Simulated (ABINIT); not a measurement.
A calculation with ABINIT 10.8.3 (patched build) of Ti2C (ASE script, structure typed inline):

File run.py:

```python
import json, os
import numpy as np
from ase.units import GPa
from ase.calculators.abinit import Abinit, AbinitProfile
from ase import Atoms

atoms = Atoms(['Ti', 'Ti', 'C'],
              cell=[[3.05719, 0.0, 0.0], [0.0, 3.05719, 0.0], [0.0, 0.0, 4.19852]],
              scaled_positions=[[0.0, 0.0, 0.0], [0.5, 0.5, 0.5], [0.0, 0.0, 0.5]],
              pbc=True)

profile = AbinitProfile(command='abinit', pp_paths=[os.path.abspath('pseudos')])
params = dict(
    pps='pawxml', xc='PBE',
    ecut=517.0163,
    pawecutdg=1034.0327,
    pawxcdev=0,
    kptopt=1,
    ngkpt=[9, 9, 6],
    nshiftk=1,
    shiftk=[0.0, 0.0, 0.0],
    ixc=11,
    nband=18,
    occopt=3,
    tsmear=0.05,
    nstep=100,
    tolvrs=1e-09,
    prtwf=0,
    prtden=0,
)

atoms.calc = Abinit(profile=profile, directory='run', **params)
energy = atoms.get_potential_energy()
forces = atoms.get_forces()
stress = atoms.get_stress()
print(f'energy {energy:.6f} eV')
print('forces (eV/A)')
print(np.round(forces, 5))
print('stress (GPa, Voigt, tension positive)', np.round(stress / GPa, 4))
json.dump(dict(energy=energy, forces=forces.tolist(), stress=stress.tolist(), cell=atoms.cell.tolist(), frac=atoms.get_scaled_positions(wrap=False).tolist()), open('results.json', 'w'))
```

Potentials or basis: JTH PAW PBE v2.0.

Run with:

```console
$ python run.py
```

The cell was built by a generator and needn't be a form met in nature.

Write the same calculation in another form: native input, structure typed inline.

As run:

File run.abi:

```
# Pseudopotentials
pp_dirpath "./"
pseudos "Ti.GGA_PBE-JTH.xml, C.GGA_PBE-JTH.xml"

# Structure
acell 3*1.0 Angstrom
rprim
     3.0571900000     0.0000000000     0.0000000000
     0.0000000000     3.0571900000     0.0000000000
     0.0000000000     0.0000000000     4.1985200000
ntypat 2
znucl 22 6
natom 3
typat 1 1 2
xred
     0.0000000000     0.0000000000     0.0000000000
     0.5000000000     0.5000000000     0.5000000000
     0.0000000000     0.0000000000     0.5000000000

# Plane-wave basis
ecut 517.016339 eV
pawecutdg 38.0
pawxcdev 0

# k points
kptopt 1
ngkpt 9 9 6
nshiftk 1
shiftk 0.0 0.0 0.0

# Exchange and correlation
ixc 11

# Bands and occupations
nband 18
occopt 3
tsmear 0.05 eV

# SCF cycle
nstep 100
tolvrs 1.0e-9

# Output
iomode 3
prtwf 0
prteig 0
prtebands 0
enunit 2
prtden 1
prtvha 1
prtvclmb 1
prtpot 1
```

Potentials or basis: JTH PAW PBE v2.0.

Run with:

```bash
$ abinit run.abi > log 2>&1
```

Both were run:

|  | ASE script, structure typed inline | native input, structure typed inline |
| --- | --- | --- |
| Pressure | 0.3 GPa | 0.3 GPa |
| Band gap on the k mesh | none (metal or under the smearing width) | none (metal or under the smearing width) |
| Valence electrons inside the program's atomic spheres | Ti 10.20, 10.27; C 2.44 | Ti 10.20, 10.27; C 2.44 |

Keys that steer only the numerical path or the files written may differ.

Cost: two timed runs behind this (PBE single point; inputs of 3 atoms) took 45 s of wall time each, on one thread of Arm Neoverse V1. The hosts were shared with other jobs.
